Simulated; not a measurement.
This guess for GaSe2 is about to be relaxed.

```cif
data_structure
_symmetry_space_group_name_H-M 'P-6m2'
_symmetry_Int_Tables_number 187
_cell_length_a 2.8446
_cell_length_b 2.8446
_cell_length_c 14.2818
_cell_angle_alpha 90.000
_cell_angle_beta 90.000
_cell_angle_gamma 120.000
_cell_volume 100.08
loop_
_atom_site_label
_atom_site_type_symbol
_atom_site_symmetry_multiplicity
_atom_site_Wyckoff_symbol
_atom_site_fract_x
_atom_site_fract_y
_atom_site_fract_z
_atom_site_occupancy
Ga1 Ga 1 a 0.00000 0.00000 0.00000 1
Se1 Se 2 h 0.33333 0.66667 0.09979 1
```

These are results of DFT PBE, scalar-relativistic, plane waves, PAW, not measurements. Cutoff 420 eV, Gaussian smearing, Γ-centred meshes. Cell and atoms relax first on a coarse mesh and then on a finer one. In between, the cell is made exact in the group found at 0.06 Å. In metals the finer mesh still leaves noise of several meV/atom or more. The steps can't lower the symmetry of their start. No spin polarisation.

A guess keeps its type if space group and coordination stay and the shape of the cell changes little (axis ratios within about 15 %, angles within 6°); the volume may change.

Q: Does this structure survive the relaxation?

A: It doesn't keep its type. The symmetry stays P-6m2 (No. 187). The volume per atom grows by 15.8 %, from 33.4 to 38.6 Å³. The shortest distance goes from 2.17 Å (Ga–Se) to 2.62 Å (Ga–Se). The ratio c/a of the conventional cell changes by a factor of 0.58. Counting neighbours within 15 % of an atom's shortest distance, the start has Ga 6, Se 3 and the end Ga 6, Se 3. In detail, at the end Ga is surrounded by 6 Se at 2.62 Å; Se has 3 Ga at 2.62 Å.

```yaml
crystal:
  lattice:
    - [3.58429, 0.00000, 0.00000]
    - [-1.79215, 3.10409, 0.00000]
    - [0.00000, 0.00000, 10.41667]
  atoms:
    - { symbol: Ga, position: [0.00000, 0.00000, 0.00000] }
    - { symbol: Se, position: [0.33333, 0.66667, 0.15397] }
    - { symbol: Se, position: [0.33333, 0.66667, 0.84603] }
```

The last run used an 18×18×6 mesh (in the run's order of axes) for its 3-atom cell and Gaussian smearing of 0.10 eV. Weakly bound directions are ill-defined at this level, which has no dispersion term. An odd number of electrons in the primitive cell allows no gap without spin; a larger cell or a magnetic state could open one. The cell is a metal run without spin; a magnetic state may lie lower. Symmetry constrained the relaxation, so the result can be a saddle point. Another cell of GaSe2 relaxed alike, in P-3m1, lies 184 meV/atom lower, so this cell isn't the stable form at this level.

Wall times with 3 atoms in the input, where recorded: PBE single point, 16 s; PBE cell relaxation (3 runs), 4.4 to 13 min each. They ran on one thread of Intel Xeon at 2.5 GHz (Skylake/Cascade Lake). Launch command: `dft run input.yaml --threads 1 --pin off --max-ram 2560MiB --backend cpu --events-out ev --progress --plain --runs-dir out`. The times give a sense of scale, and aren't a controlled comparison. The hosts were shared, so the times are rough. The program was a development build.
